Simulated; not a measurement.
## Sc, simple cubic: geometry optimisation

Method: DFT, r2SCAN, plane waves (500 eV) with PAW, scalar-relativistic. The PAW files were generated under PBE, with cores re-solved for the functional.

k-point mesh 10×10×10, Fermi-Dirac smearing 0.1 eV, no spin polarisation. Cell and atoms relax.

Starting structure:

```
Sc
1.0
     3.00008    0.00000    0.00000
     0.00000    3.00008    0.00000
     0.00000    0.00000    3.00008
Sc
1
Direct
  0.00000 0.00000 0.00000
```

Question: The pressure at the start is -1.3 GPa. By how much does the volume change?

Answer: From 27.00 to 25.98 Å³ per atom, -3.8 %. The final cell has a = 2.962 Å.

Question: How much energy does the relaxation gain?

Answer: 4.3 meV per atom.

Timing: the r2SCAN relaxation behind this needed 14 s (wall time) on one thread of Intel Xeon Platinum 8259CL (Skylake/Cascade Lake). The host was shared, and the program was a development build.
